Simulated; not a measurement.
input.yaml

```yaml
crystal:
  lattice:
    - [4.9927848124, 0.0, 0.0]
    - [0.0, 4.9927848124, 0.0]
    - [0.0, 0.0, 4.9927848124]
  atoms:
    - { symbol: Mo, position: [0.0, 0.0, 1.0] }
    - { symbol: Mo, position: [0.5, 0.5, 0.5] }
    - { symbol: Mo, position: [0.25, 0.0, 0.5] }
    - { symbol: Mo, position: [0.75, 1.0, 0.5] }
    - { symbol: Mo, position: [0.5, 0.25, 1.0] }
    - { symbol: Mo, position: [0.5, 0.75, 1.0] }
    - { symbol: Mo, position: [1.0, 0.5, 0.25] }
    - { symbol: Mo, position: [1.0, 0.5, 0.75] }
hamiltonian:
  xc: pbesol
  pseudopotentials:
    kind: paw
    paw:
      Mo: "pseudopotentials/Mo.paw"
basis:
  ecutwfc: 420
  fft_grid_basis: typed
kpoints:
  mp_grid: { grid: [7, 7, 7], shift: [0, 0, 0] }
magnetization:
  spin_polarized: false
scf:
  occupations: { method: fermi_dirac, width: 0.1 }
output:
  write_density: true
  write_potential: true
  elf: true
  volumetric_format: npy
```

and its output:

```
Warning: the record states the generating functional pbe (its physics header spells it `PBE`), which answers neither for hamiltonian.xc's functional nor for the pbesol family's — results may be inconsistent (PPs are generated against a specific XC)
Engine: dft, aarch64-unknown-linux-gnu
Pseudopotentials: kind: paw
Pseudopotential: Mo, paw, valence charge 14, recommended cutoff 420 eV (normal) 
Functional definition: PBEsol
  exchange = pbesol_x
  correlation = pbesol_c
Crystal: 8 atoms, lattice volume = 124.460 Å³
Basis set: ecut = 420 eV, 2469 PW (Γ)
Bands: 68, of which v1, the nominal top of the filled ones, is band 56 counted from 1 (55 counted from 0)
Symmetry: 48 space group operations
Space group: Pm-3n (ITA 223), of the structure as read, at distance tolerance 5.0e-5 Å
k-points: 20 of 343
Non-local potential: Mo, projectors of the file, l = 0: 3, l = 1: 2, l = 2: 2, l = 3: 1
PAW form: soft (Blöchl's): semilocal exchange-correlation on the pseudo side does not see the compensation charge
PAW frozen core: Mo, regenerated for the run's functional, and the local potential with it (the file was generated under x = pbe(κ = 0.804, μ = 0.2195149727645171), c = pbe(β = 0.06672455060314922))
PAW one-centre angular grid: Mo, 590 points (default); XC on 64 Gauss nodes
Initial density: superposition of atomic densities (neutral atoms: chi_scale 0, normalization atom), corrected by the library's trained network
Initial wavefunctions: pseudopotential atomic-orbital guess
Functional: x = pbesol(κ = 0.804, μ = 0.12345679012345678), c = pbesol(β = 0.046)
SCF iter   1: F=—  HF=-39179.037768 eV  |F-HF|=—  |Δ(HF+E_count)|=         —  Δρ=7.27e-3  dr2=5.03e-2  ethr=1.77e-3  ⟨swp⟩=4.2  Hψ=4440  notcnv=0
SCF iter   2: F=—  HF=-39179.026797 eV  |F-HF|=—  |Δ(HF+E_count)|=   1.10e-2  Δρ=3.84e-3  dr2=1.27e-2  ethr=4.49e-5  ⟨swp⟩=2.5  Hψ=2289  notcnv=0
SCF iter   3: F=—  HF=-39179.022342 eV  |F-HF|=—  |Δ(HF+E_count)|=   4.46e-3  Δρ=4.32e-4  dr2=1.42e-4  ethr=1.13e-5  ⟨swp⟩=2.2  Hψ=2000  notcnv=0
SCF iter   4: F=—  HF=-39179.022323 eV  |F-HF|=—  |Δ(HF+E_count)|=   1.82e-5  Δρ=5.68e-5  dr2=2.73e-6  ethr=1.27e-7  ⟨swp⟩=2.1  Hψ=2211  notcnv=0
SCF iter   5: F=—  HF=-39179.022323 eV  |F-HF|=—  |Δ(HF+E_count)|=   2.38e-7  Δρ=1.06e-5  dr2=1.03e-7  ethr=2.43e-9  ⟨swp⟩=2.5  Hψ=2263  notcnv=0
SCF iter   6: F=-39179.022323 eV  HF=-39179.022323 eV  |F-HF|=2.18e-9  |Δ(HF+E_count)|=   2.21e-8  Δρ=2.19e-6  dr2=4.84e-9  ethr=8.93e-11  ⟨swp⟩=2.8  Hψ=2849  notcnv=0
SCF 1 converged in 6 iterations: F = -39179.022323 eV  dr2 = 4.84e-9
SCF converged after 6 iterations
Free energy (F): -39179.022323 eV
Harris-Foulkes:  -39179.022323 eV  (|F-HF|=2.18e-9)
Internal energy: -39178.853273 eV  (E = F + TS)
E sigma→0 (E₀):  -39178.937798 eV
Entropy (-TS):   -0.169050 eV (-21.131 meV/atom)
Fermi energy:    20.807708 eV
--- Per-component energies (eV) ---
  E_band       = -439.003654
  E_kinetic    = 3531.559931
  E_local      = -6315.420628  (includes V_loc(G=0)·N_el)
  E_nonlocal   = 1157.367240
  E_hartree    = 2089.514695
  E_xc         = -1460.688823
  E_vxc        = -1829.698614  (∫ρ·V_xc dr)
  E_paw        = -25150.961242  (= ΣΔE_a)
  E_vpaw       = -1161.839367  (= ΣTr[D̂ρ^β])
  E_aug_tail   = 0.000275  (compensation charges beyond the density's cutoff)
  E_ewald      = -13031.899114
  E_core_change = 1.674395  (= ΣΔE_core)
  E_smearing   = -0.169050  (= −TS)
  E_closure    = 0.000000  (closes the sum)
  Σ components = -39179.022323   (vs F -39179.022323, Δ=0.00e0)
--- Band table (eV; the first three rows and the last of 20) ---
  k-point 0: bands = ["-40.1585", "-40.0227", "-40.0227", "-39.7560", "-39.7560", "-39.7560", "-39.6761", "-39.6270", "-15.1441", "-15.1441", "-14.9665", "-14.6380", "-14.6380", "-14.6380", "-14.2495", "-14.2495", "-14.2495", "-13.9508", "-13.9508", "-13.9508", "-13.8228", "-13.8228", "-13.8228", "-13.5324", "-13.5324", "-13.5324", "-13.5210", "-13.5210", "-13.5210", "-13.0867", "-13.0867", "-13.0867", "13.8213", "16.0110", "16.0110", "16.7080", "16.7080", "16.7080", "17.1667", "17.2682", "17.6420", "17.6420", "17.6420", "18.1741", "18.2299", "18.2299", "18.2299", "18.9866", "18.9866", "19.3315", "19.3315", "19.8716", "19.8716", "19.8716", "20.2422", "20.2422", "20.2422", "22.0320", "22.0320", "22.0320", "22.0832", "22.0832", "22.0832", "22.4140", "22.4140", "23.1830", "23.1830", "24.0927"]
  k-point 1: bands = ["-40.1483", "-40.0262", "-40.0131", "-39.7747", "-39.7560", "-39.7560", "-39.6720", "-39.6300", "-15.1508", "-15.1015", "-14.9352", "-14.6309", "-14.6309", "-14.5867", "-14.2793", "-14.2793", "-14.2076", "-13.9446", "-13.9262", "-13.9262", "-13.8435", "-13.8435", "-13.8293", "-13.5762", "-13.5545", "-13.5182", "-13.5182", "-13.5132", "-13.5132", "-13.1913", "-13.0885", "-13.0885", "14.0013", "15.9004", "16.1944", "16.4851", "16.7478", "16.7478", "17.3058", "17.5305", "17.5305", "17.5653", "17.6562", "17.8246", "18.1137", "18.3368", "18.3368", "18.8472", "19.2549", "19.3415", "19.4695", "19.5955", "19.5955", "19.9115", "20.4141", "20.4596", "20.4596", "21.3561", "21.9401", "21.9401", "22.0106", "22.3052", "22.3052", "22.4227", "23.0124", "23.0790", "23.2603", "24.1442"]
  k-point 2: bands = ["-40.1215", "-40.0376", "-39.9842", "-39.8208", "-39.7560", "-39.7560", "-39.6650", "-39.6378", "-15.1592", "-15.0921", "-14.7301", "-14.6154", "-14.6154", "-14.4431", "-14.3296", "-14.3296", "-14.1106", "-13.9269", "-13.9227", "-13.9227", "-13.8497", "-13.8497", "-13.8472", "-13.7258", "-13.6191", "-13.5012", "-13.5012", "-13.4858", "-13.4858", "-13.4718", "-13.0929", "-13.0929", "14.5034", "15.7184", "16.3523", "16.4347", "16.8195", "16.8195", "17.1659", "17.3465", "17.3465", "17.6000", "17.6977", "17.7529", "17.9859", "18.4713", "18.4713", "18.9665", "19.3080", "19.5102", "19.5670", "19.5670", "19.8753", "19.9356", "20.4360", "20.4360", "20.6842", "20.8502", "21.6069", "21.6069", "21.9602", "22.5427", "22.7091", "22.7855", "22.7855", "22.7915", "23.9207", "24.0429"]
  k-point 19: bands = ["-39.9503", "-39.9359", "-39.9359", "-39.8756", "-39.8756", "-39.8705", "-39.6744", "-39.6741", "-14.5505", "-14.5505", "-14.5484", "-14.3435", "-14.3435", "-14.3248", "-14.2743", "-14.2230", "-14.0143", "-14.0096", "-14.0096", "-13.9022", "-13.9022", "-13.8873", "-13.8873", "-13.8581", "-13.8581", "-13.8443", "-13.6238", "-13.6161", "-13.6161", "-13.5931", "-13.5825", "-13.5825", "16.4267", "16.4267", "16.5632", "16.6507", "16.7382", "16.7382", "17.3801", "17.4249", "17.6978", "17.6978", "17.7585", "17.7585", "18.4237", "18.4237", "18.7321", "18.7427", "18.9109", "18.9109", "19.3037", "19.3037", "19.3769", "20.2539", "20.5975", "20.5975", "21.3586", "21.3586", "21.8299", "22.1726", "22.4792", "22.4792", "22.9244", "23.1387", "23.1387", "23.2834", "23.3169", "23.3169"]
```

Launched by

```sh
dft run input.yaml --threads 4 --pin off --max-ram 8192MiB --backend cpu --events-out ev --progress --plain --runs-dir out
```

On 4 threads of Arm Neoverse V1 (shared host) this took about 3.3 s of wall time and 12 s of CPU time, with 0.52 GiB at the peak.
